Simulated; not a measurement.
# Ba started on an F site and F started on a Ba site in perovskite LiBaF3, 40 atoms, charge 0, part 2 of 3

unnamed code, PAW. Earlier steps stand in the parts before.

**3. HSE06 single point**

Input file in.yaml:

```yaml
crystal:
  lattice:
    - [7.917162, 0.000000, 0.000000]
    - [0.000000, 7.917162, 0.000000]
    - [0.000000, 0.000000, 7.917162]
  atoms:
    - { symbol: F, position: [0.995498, 0.249837, 0.184066] }
    - { symbol: F, position: [0.328610, 0.248270, 0.011182] }
    - { symbol: F, position: [0.261730, 0.743383, 0.967969] }
    - { symbol: F, position: [0.256698, 0.736334, 0.459992] }
    - { symbol: F, position: [0.677522, 0.240699, 0.009695] }
    - { symbol: F, position: [0.803827, 0.241815, 0.479839] }
    - { symbol: F, position: [0.754556, 0.746401, 0.971387] }
    - { symbol: F, position: [0.755902, 0.753208, 0.461749] }
    - { symbol: F, position: [0.206887, 0.255758, 0.452796] }
    - { symbol: F, position: [0.923625, 0.237552, 0.846351] }
    - { symbol: F, position: [0.003917, 0.746539, 0.221514] }
    - { symbol: F, position: [0.007900, 0.768414, 0.698370] }
    - { symbol: F, position: [0.508079, 0.256653, 0.290011] }
    - { symbol: F, position: [0.506010, 0.268333, 0.691597] }
    - { symbol: F, position: [0.510748, 0.746195, 0.218878] }
    - { symbol: F, position: [0.518956, 0.713897, 0.725406] }
    - { symbol: F, position: [0.269141, 0.995460, 0.232820] }
    - { symbol: F, position: [0.320856, 0.948886, 0.694286] }
    - { symbol: F, position: [0.250939, 0.502351, 0.214283] }
    - { symbol: F, position: [0.231928, 0.507288, 0.720218] }
    - { symbol: F, position: [0.761830, 0.998864, 0.211532] }
    - { symbol: F, position: [0.725711, 0.997912, 0.716635] }
    - { symbol: F, position: [0.754893, 0.504041, 0.225356] }
    - { symbol: F, position: [0.777828, 0.500579, 0.714030] }
    - { symbol: Ba, position: [0.006258, 0.983257, 0.430588] }
    - { symbol: Ba, position: [0.999750, 0.542178, 0.974054] }
    - { symbol: Ba, position: [0.999213, 0.514435, 0.457790] }
    - { symbol: Ba, position: [0.509886, 0.971150, 0.972715] }
    - { symbol: Ba, position: [0.522605, 0.990298, 0.459072] }
    - { symbol: Ba, position: [0.510767, 0.506170, 0.975713] }
    - { symbol: Ba, position: [0.502101, 0.513022, 0.473266] }
    - { symbol: Ba, position: [0.194437, 0.202800, 0.752930] }
    - { symbol: Li, position: [0.254600, 0.248188, 0.225363] }
    - { symbol: Li, position: [0.875939, 0.118868, 0.033919] }
    - { symbol: Li, position: [0.257442, 0.751528, 0.212806] }
    - { symbol: Li, position: [0.247910, 0.738809, 0.718762] }
    - { symbol: Li, position: [0.740574, 0.265852, 0.242340] }
    - { symbol: Li, position: [0.737005, 0.244653, 0.715447] }
    - { symbol: Li, position: [0.756684, 0.750996, 0.213292] }
    - { symbol: Li, position: [0.764677, 0.758726, 0.720270] }
  symmetry: { detect: false }
kpoints:
  mp_grid: { grid: [1, 1, 1], shift: [0.25, 0.25, 0.25] }
hamiltonian:
  xc: hse06
scf:
  occupations: { method: fermi_dirac, width: 0.01 }
output:
  forces: true
  eigenvalues: true
  populations: true
  eigenstates: { kpoints: [[0.25, 0.25, 0.25]], e_range: [-6.0, 6.0], localisation: true }
```

Command:

```console
$ dft run in.yaml --threads 8 --pin off --max-ram 13300MiB --runs-dir r --events-out ev --progress --plain
```

Standard output:

```text
Pseudopotentials: kind: paw
Functional definition: HSE06
  parameter a = 0.25
  parameter omega = 0.11/bohr
  exchange = pbe_x - a*pbe_x_sr(omega) + a*exact_x_sr(omega)
  correlation = pbe_c
Crystal: 40 atoms, lattice volume = 496.259 Å³
Basis set: ecut = 420 eV, 9771 PW (Γ), exchange–correlation on 108×108×108 points (8 copies of the dense FFT grid, shifted against one another)
Bands: 176, of which v1, the nominal top of the filled ones, is band 136 counted from 1 (135 counted from 0)
Symmetry: 1 space group operations
k-points: 1
Non-local potential: F, projectors of the file, l = 0: 2, l = 1: 2, l = 2: 1
Non-local potential: Ba, projectors of the file, l = 0: 3, l = 1: 2, l = 2: 2, l = 3: 2
Non-local potential: Li, projectors of the file, l = 0: 3, l = 1: 2, l = 2: 1
PAW form: soft (Blöchl's): semilocal exchange-correlation on the pseudo side does not see the compensation charge
PAW frozen core: F, regenerated for the run's functional, and the local potential with it (the file was generated under x = pbe(κ = 0.804, μ = 0.2195149727645171), c = pbe(β = 0.06672455060314922))
PAW frozen core: Ba, regenerated for the run's functional, and the local potential with it (the file was generated under x = pbe(κ = 0.804, μ = 0.2195149727645171), c = pbe(β = 0.06672455060314922))
PAW one-centre angular grid: F, 110 points (default); XC on 64 Gauss nodes
PAW one-centre angular grid: Ba, 194 points (default); XC on 64 Gauss nodes
PAW one-centre angular grid: Li, 110 points (default); XC on 96 Gauss nodes
Initial density: superposition of atomic densities (neutral atoms: chi_scale 0, normalization atom), corrected by the library's trained network
Initial wavefunctions: pseudopotential atomic-orbital guess
Functional: x = pbe(κ = 0.804, μ = 0.2195149727645171), c = pbe(β = 0.06672455060314922), warm-up for x = pbe(κ = 0.804, μ = 0.2195149727645171) + 0.25 (exact − pbe) at short range (hse, ω = 0.20786987370883472 Å⁻¹), c = pbe(β = 0.06672455060314922); HSE06 as pw.x's `hse` composes it (authors' and Libxc's form: `xc: wpbeh`)
SCF iter   1: F=—  HF=-68701.605091 eV  |F-HF|=—  |Δ(HF+E_count)|=         —  Δρ=1.72e-3  dr2=1.15e-2  ethr=1.77e-3  ⟨swp⟩=18.0  Hψ=1062  notcnv=0
preconditioner: auto → none  [insulator: Δε(μ)=7.071 eV  Ē_g=17.172 eV  σ=0.010 eV  W_gap=1.00  n_scr=122 (ndim 8)  ℏωp=26.7 eV  f_vac=0.031  D(μ)=0.00/eV (n_scr^D=0)]
SCF iter   2: F=-68701.609097 eV  HF=-68701.609021 eV  |F-HF|=7.57e-5  |Δ(HF+E_count)|=   3.93e-3  Δρ=1.01e-3  dr2=2.39e-3  ethr=4.22e-6  ⟨swp⟩=11.0  Hψ=698  notcnv=0  defer=1
SCF 1 stopped early in 2 iterations: F = -68701.609097 eV  dr2 = 2.39e-3
Initial density: handed on by an earlier stage of this run
Initial wavefunctions: those handed on with the density
Functional: x = pbe(κ = 0.804, μ = 0.2195149727645171) + 0.25 (exact − pbe) at short range (hse, ω = 0.20786987370883472 Å⁻¹), c = pbe(β = 0.06672455060314922); HSE06 as pw.x's `hse` composes it (authors' and Libxc's form: `xc: wpbeh`)
Exchange kernel: α = 0.2500, screened, ω = 0.2079 Å⁻¹, Wigner–Seitz truncation, v(0) = 771.9244 eV·Å³, q-mesh 1×1×1, nearest image of the exchange supercell L = 7.92 Å, pair-density grid 40×40×40, without the augmentation charges, whose exchange is taken in its separable form (sized by the pseudopotential files, 54×54×54 at the most)
Frozen-core exchange: fock
SCF iter   1: F=—  HF=-68738.422558 eV  |F-HF|=—  |Δ(HF+E_count)|=         —  Δρ=8.85e-3  dr2=4.92e-1  ethr=8.79e-6  ⟨swp⟩=14.0  Hψ=950  notcnv=0
preconditioner: auto → none  [insulator: Δε(μ)=9.311 eV  Ē_g=19.895 eV  σ=0.010 eV  W_gap=1.00  n_scr=122 (ndim 8)  ℏωp=26.7 eV  f_vac=0.030  D(μ)=0.00/eV (n_scr^D=0)]
SCF iter   2: F=—  HF=-68738.275840 eV  |F-HF|=—  |Δ(HF+E_count)|=   1.47e-1  Δρ=6.19e-3  dr2=6.01e-2  ethr=8.79e-6  ⟨swp⟩=6.0  Hψ=697  notcnv=0
SCF iter   3: F=—  HF=-68738.335203 eV  |F-HF|=—  |Δ(HF+E_count)|=   5.94e-2  Δρ=2.33e-3  dr2=1.60e-2  ethr=8.79e-6  ⟨swp⟩=6.0  Hψ=642  notcnv=0
SCF iter   4: F=—  HF=-68738.330113 eV  |F-HF|=—  |Δ(HF+E_count)|=   5.09e-3  Δρ=9.31e-4  dr2=2.67e-3  ethr=5.71e-6  ⟨swp⟩=4.0  Hψ=394  notcnv=0
iter 5 solved again at ethr=5.25e-8 eV; its pass at ethr=8.02e-7 eV (dr2=1.43e-4 eV) is discarded
SCF iter   5: F=—  HF=-68738.329574 eV  |F-HF|=—  |Δ(HF+E_count)|=   5.39e-4  Δρ=2.13e-4  dr2=4.77e-4  ethr=5.25e-8  ⟨swp⟩=3.0  Hψ=784  notcnv=0
SCF iter   6: F=—  HF=-68738.332680 eV  |F-HF|=—  |Δ(HF+E_count)|=   3.11e-3  Δρ=5.14e-4  dr2=8.31e-4  ethr=5.07e-8  ⟨swp⟩=6.0  Hψ=640  notcnv=0
SCF iter   7: F=-68738.332397 eV  HF=-68738.332407 eV  |F-HF|=9.74e-6  |Δ(HF+E_count)|=   2.73e-4  Δρ=5.23e-5  dr2=1.89e-5  ethr=5.07e-8  ⟨swp⟩=4.0  Hψ=481  notcnv=0
SCF 2 stopped early in 7 iterations: F = -68738.332397 eV  dr2 = 1.89e-5
  Residual-converged pass: ⟨swp⟩=4.0  Hψ=560  notcnv=0  max |occ|·‖R‖ = 3.4e-6 eV (tolerance 6.7e-6 eV)  dr2=1.90e-5  dr2_onsite=6.14e-7  max |Δocc| = 0.0e0
[... from here the SCF cycle lines were not kept, up to the last twenty ...]
hybrid outer 1: dexx = +8.311e-2 eV, tail = 2.83e-4 eV
SCF iter   1: F=—  HF=-68738.332236 eV  |F-HF|=—  |Δ(HF+E_count)|=         —  Δρ=8.07e-5  dr2=2.08e-5  ethr=5.20e-7  ⟨swp⟩=11.0  Hψ=476  notcnv=0
preconditioner: auto → none  [insulator: Δε(μ)=9.061 eV  Ē_g=19.741 eV  σ=0.010 eV  W_gap=1.00  n_scr=122 (ndim 8)  ℏωp=26.7 eV  f_vac=0.033  D(μ)=0.00/eV (n_scr^D=0)]
SCF iter   2: F=—  HF=-68738.332236 eV  |F-HF|=—  |Δ(HF+E_count)|=   5.93e-7  Δρ=2.83e-5  dr2=2.07e-6  ethr=6.85e-9  ⟨swp⟩=4.0  Hψ=485  notcnv=0
SCF iter   3: F=—  HF=-68738.332238 eV  |F-HF|=—  |Δ(HF+E_count)|=   2.34e-6  Δρ=1.27e-5  dr2=4.62e-7  ethr=6.42e-10  ⟨swp⟩=8.0  Hψ=521  notcnv=0
SCF iter   4: F=—  HF=-68738.332238 eV  |F-HF|=—  |Δ(HF+E_count)|=   3.50e-8  Δρ=8.51e-6  dr2=2.45e-7  ethr=1.57e-10  ⟨swp⟩=4.0  Hψ=452  notcnv=0
SCF iter   5: F=—  HF=-68738.332238 eV  |F-HF|=—  |Δ(HF+E_count)|=   6.63e-8  Δρ=2.73e-6  dr2=2.94e-8  ethr=7.74e-11  ⟨swp⟩=3.0  Hψ=380  notcnv=0
SCF iter   6: F=-68738.332238 eV  HF=-68738.332238 eV  |F-HF|=2.00e-8  |Δ(HF+E_count)|=   5.14e-8  Δρ=2.68e-6  dr2=2.12e-8  ethr=8.43e-12  ⟨swp⟩=7.0  Hψ=499  notcnv=0  defer=4
SCF 3 converged in 6 iterations: F = -68738.332238 eV  dr2 = 2.12e-8
  Residual-converged pass: ⟨swp⟩=3.0  Hψ=412  notcnv=0  max |occ|·‖R‖ = 1.3e-6 eV (tolerance 2.0e-6 eV)  dr2=2.13e-8  dr2_onsite=1.59e-9  max |Δocc| = 0.0e0
hybrid outer 2: dexx = +2.828e-6 eV, tail = 8.79e-8 eV, Δε = 1.77e-3 eV (about 4.15e-5 eV left of the loop's levels), ΔF = 5.03e-3 eV/Å (tail 3.97e-4)
NSCF: frozen V_eff on 1 k-points
hybrid SCF converged: 2 outer / 13 inner (+2 warm-up), last move |dexx| = 2.83e-6 eV, tail = 8.79e-8 eV
Stability not checked: this state was not tested for a lower state beside it, because the functional holds exact exchange (a hybrid, or Hartree-Fock), whose exchange loop this test does not read (fock_operator; see scf.lower_state_search)
Free energy (F): -68738.332239 eV
Harris-Foulkes:  -68738.332239 eV  (|F-HF|=2.00e-8)
Internal energy: -68738.332239 eV  (E = F + TS)
E sigma→0 (E₀):  -68738.332239 eV
Fermi energy:    8.433784 eV
--- Per-component energies (eV) ---
  E_band       = -1695.978872
  E_kinetic    = 6609.947977
  E_local      = -15945.970072  (includes V_loc(G=0)·N_el)
  E_nonlocal   = 1922.500572
  E_hartree    = 6010.134692
  E_xc         = -2719.620229
  E_vxc        = -2956.134572  (∫ρ·V_xc dr)
  E_exx        = -891.515303  (= α·E_x^exact, valence–valence)
  E_paw        = -46617.226341  (= ΣΔE_a)
  E_vpaw       = -1563.630819  (= ΣTr[D̂ρ^β])
  E_aug_tail   = 0.049603  (compensation charges beyond the density's cutoff)
  E_ewald      = -17104.722567
  E_core_change = -1.910567  (= ΣΔE_core)
  E_smearing   = -0.000000  (= −TS)
  E_closure    = -0.000005  (closes the sum)
  Σ components = -68738.332239   (vs F -68738.332239, Δ=0.00e0)
--- Forces (eV/Å), atoms counted from 1 ---
  atom   1  F     -0.02025874    -0.05649264    -0.04961763
  atom   2  F     -0.07244028    -0.00512747     0.09630742
  atom   3  F     -0.02795000     0.03314357     0.01034807
  atom   4  F     -0.00877472     0.01422727    -0.02314433
  atom   5  F      0.09836988    -0.01903525     0.05419840
  atom   6  F     -0.03568780     0.01214015     0.00864550
  atom   7  F      0.02055398     0.02881788     0.00902045
  atom   8  F      0.00885557    -0.00450194    -0.00878321
  atom   9  F      0.02933889    -0.00470011    -0.07129060
  atom  10  F     -0.07248222    -0.07509561     0.00485482
  atom  11  F     -0.00528931     0.01686806    -0.02637009
  atom  12  F     -0.00157286     0.02574294     0.04842229
  atom  13  F      0.03774182     0.00279673    -0.04035799
  atom  14  F      0.08823003    -0.02600982     0.02142091
  atom  15  F      0.00768635    -0.00378980     0.00808274
  atom  16  F      0.03301351     0.02415574    -0.01465771
  atom  17  F     -0.02168988    -0.01354006    -0.04192569
  atom  18  F     -0.07329013    -0.08081086     0.01135308
  atom  19  F      0.00037562     0.00746390     0.00396388
  atom  20  F      0.01354026     0.08578644    -0.00290608
  atom  21  F      0.03578324     0.00599338    -0.06076790
  atom  22  F      0.07682012    -0.00609538     0.00246840
  atom  23  F     -0.00041151    -0.01920937     0.00062592
  atom  24  F     -0.01739892    -0.00889160     0.00384327
  atom  25  Ba     0.00525055     0.00488036     0.01905771
  atom  26  Ba    -0.00135399     0.01058802     0.00218612
  atom  27  Ba     0.00360880    -0.00559633    -0.00285917
  atom  28  Ba    -0.01005510     0.01999322     0.00768945
  atom  29  Ba    -0.01306531     0.00032200    -0.00271934
  atom  30  Ba     0.00814826    -0.00815150    -0.00315243
  atom  31  Ba     0.00590819    -0.00685083    -0.00676507
  atom  32  Ba    -0.04528659    -0.08337384     0.05406986
  atom  33  Li     0.02191698    -0.00267998    -0.01623431
  atom  34  Li    -0.04756170     0.08053420     0.02263881
  atom  35  Li    -0.00549007     0.00838260    -0.00565569
  atom  36  Li     0.00490173     0.03010337     0.00522517
  atom  37  Li    -0.02587758     0.00448551    -0.02493882
  atom  38  Li     0.00350655    -0.01440844     0.00945716
  atom  39  Li     0.00456424     0.00684358    -0.01390947
  atom  40  Li    -0.00290399     0.02125537     0.01229510
  max |Σ_I F_I| component: 7.26e-4 eV/Å
--- Band table (eV) ---
  k-point 0: bands = ["-40.0099", "-39.5391", "-39.4672", "-39.2563", "-39.1309", "-39.1112", "-39.0619", "-38.9853", "-20.9732", "-20.7550", "-20.5244", "-20.4536", "-20.4275", "-20.3135", "-20.2388", "-20.1480", "-18.5477", "-18.4009", "-18.3166", "-18.2762", "-18.1443", "-18.0714", "-18.0414", "-17.9566", "-17.9332", "-17.8478", "-17.7764", "-17.7388", "-17.6217", "-17.5497", "-17.5279", "-17.4684", "-17.3986", "-17.3812", "-17.3186", "-17.3047", "-17.2699", "-17.2354", "-17.1925", "-17.1076", "-5.5623", "-5.4802", "-5.1988", "-5.1340", "-5.0764", "-4.9700", "-4.9425", "-4.8581", "-4.8114", "-4.7762", "-4.7522", "-4.6795", "-4.6220", "-4.5633", "-4.5222", "-4.5002", "-4.4238", "-4.3786", "-4.3549", "-4.2890", "-4.2595", "-4.2178", "-4.1795", "-4.1020", "0.6268", "0.7781", "0.8313", "0.8803", "0.9136", "0.9632", "1.0503", "1.0817", "1.2124", "1.2713", "1.3153", "1.3466", "1.4090", "1.4944", "1.5124", "1.5371", "1.5927", "1.6397", "1.6937", "1.7192", "1.8104", "1.8636", "1.9047", "1.9431", "2.0032", "2.0269", "2.0845", "2.1196", "2.1624", "2.1914", "2.2123", "2.2540", "2.2947", "2.3487", "2.3932", "2.4141", "2.4441", "2.4839", "2.5006", "2.5404", "2.5630", "2.6075", "2.6506", "2.6871", "2.7288", "2.7794", "2.8113", "2.8437", "2.8580", "2.8907", "2.9227", "2.9548", "2.9858", "2.9974", "3.0521", "3.0774", "3.1034", "3.1511", "3.2046", "3.2260", "3.2563", "3.2761", "3.2949", "3.3288", "3.3690", "3.3856", "3.4255", "3.5063", "3.5462", "3.5895", "3.6455", "3.9038", "12.9638", "13.2386", "13.2907", "13.7157", "13.7757", "13.8452", "14.2954", "14.3988", "14.5289", "14.5597", "14.6899", "14.8037", "14.8859", "14.9481", "14.9958", "15.0951", "15.2934", "15.3610", "15.5453", "15.7332", "15.8007", "15.9016", "15.9775", "16.0614", "16.1315", "16.1826", "16.3011", "16.3439", "16.3902", "16.6097", "16.6538", "16.8100", "16.8699", "16.9963", "17.0431", "17.0831", "17.2873", "17.3913", "17.5134", "17.5858"]
--- Löwdin populations: 40 sites ---
  site symbol       q [e]
     0      F      7.7750
     1      F      7.7856
     2      F      7.7813
     3      F      7.7795
     4      F      7.7806
     5      F      7.7775
     6      F      7.7776
     7      F      7.7779
     8      F      7.7858
     9      F      7.7817
    10      F      7.7767
    11      F      7.7811
    12      F      7.7792
    13      F      7.7860
    14      F      7.7786
    15      F      7.7809
    16      F      7.7801
    17      F      7.7848
    18      F      7.7792
    19      F      7.7838
    20      F      7.7707
    21      F      7.7783
    22      F      7.7777
    23      F      7.7786
    24     Ba      8.1181
    25     Ba      8.1182
    26     Ba      8.1399
    27     Ba      8.1213
    28     Ba      8.1345
    29     Ba      8.1359
    30     Ba      8.1343
    31     Ba      8.1272
    32     Li      2.2768
    33     Li      2.2158
    34     Li      2.2832
    35     Li      2.2823
    36     Li      2.2719
    37     Li      2.2711
    38     Li      2.2854
    39     Li      2.2798
  spilling = 0.007669 (of n_electrons = 272.000000)
```

Run time: 34 s. Hardware: 8 threads of Intel Xeon 6975P-C, shared host; peak memory 2 GiB.

At the single k point (¼, ¼, ¼) the filled levels end at 3.904 eV and the empty ones begin at 12.964 eV, a spacing of 9.06 eV.

The states next to the gap (eigenstates.tsv), from the top filled level:

| level (eV) | spin | filling | atoms sharing it | main element | its share | largest atom |
| --- | --- | --- | --- | --- | --- | --- |
| -0.40 | both | 2.00 | 14.5 | F | 0.93 | F19 (0.12) |
| -0.36 | both | 2.00 | 12.9 | F | 0.93 | F22 (0.19) |
| -0.31 | both | 2.00 | 8.9 | F | 0.94 | F22 (0.26) |
| -0.26 | both | 2.00 | 8.0 | F | 0.95 | F16 (0.25) |
| 0.00 | both | 2.00 | 6.6 | F | 0.91 | F5 (0.27) |
| 9.06 | both | 0.00 | 12.0 | Ba | 0.52 | Ba32 (0.21) |
| 9.33 | both | 0.00 | 12.9 | Ba | 0.55 | Ba25 (0.18) |
| 9.39 | both | 0.00 | 17.4 | F | 0.51 | Li34 (0.13) |

On these atoms HSE06 leaves forces up to 0.12 eV/Å (on F2), as they were relaxed at another level of theory (and may have been on other k points).

[end of part 2 of 3]
